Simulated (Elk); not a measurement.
## Structural energies of virtual metals along a row

Elk 11.2.3 (with local patches), all-electron APW+lo under PBE, scalar-relativistic bands without spin–orbit coupling, R·Kmax = 7.5, k spacing 0.17 Å⁻¹, smearing 0.05 to 0.08 eV. Each row is a metal of one kind of atom with the nuclear charge Z (fractional values are virtual atoms), in bcc, fcc and hcp (c/a = 1.62) at the volume given, which was set and not relaxed, so trends mix Z with V. N(EF) comes from the interpolated density of states. Spin is left out. Energies are extrapolated to zero smearing and carry up to 10 meV/atom of mesh noise.

```
    Z  V (Å³/atom)  fcc − bcc (meV/atom)  hcp − bcc (meV/atom)  N(EF) bcc (states/eV)  sphere radius (bohr)
11.00        34.75                     2                    -1                   0.47                  2.60
11.18        30.31                    -3                    -2                   0.51                  2.60
12.00        22.94                   -13                   -29                   0.38                  2.60
12.49        17.40                     ?                   -54                   0.43                  2.54
12.70        19.34                     ?                   -46                   0.43                  2.60
13.48        16.25                   -55                   -44                   0.45                  2.48
13.67        16.16                   -35                   -40                   0.49                  2.48
```

(1) Give the missing entry: row "12.49", column "fcc − bcc (meV/atom)".

(2) Give the missing entry: row "12.70", column "fcc − bcc (meV/atom)".

Results:

(1) -65.

(2) -70.

Timing: 21 timed runs behind this needed 6 to 25 s of wall time each (median 9.2 s), on one thread of various AMD EPYC, Arm Neoverse and Intel Xeon processors. Launch command: `OMP_NUM_THREADS=1 elk`. The hosts were shared with other jobs, which can slow a run.
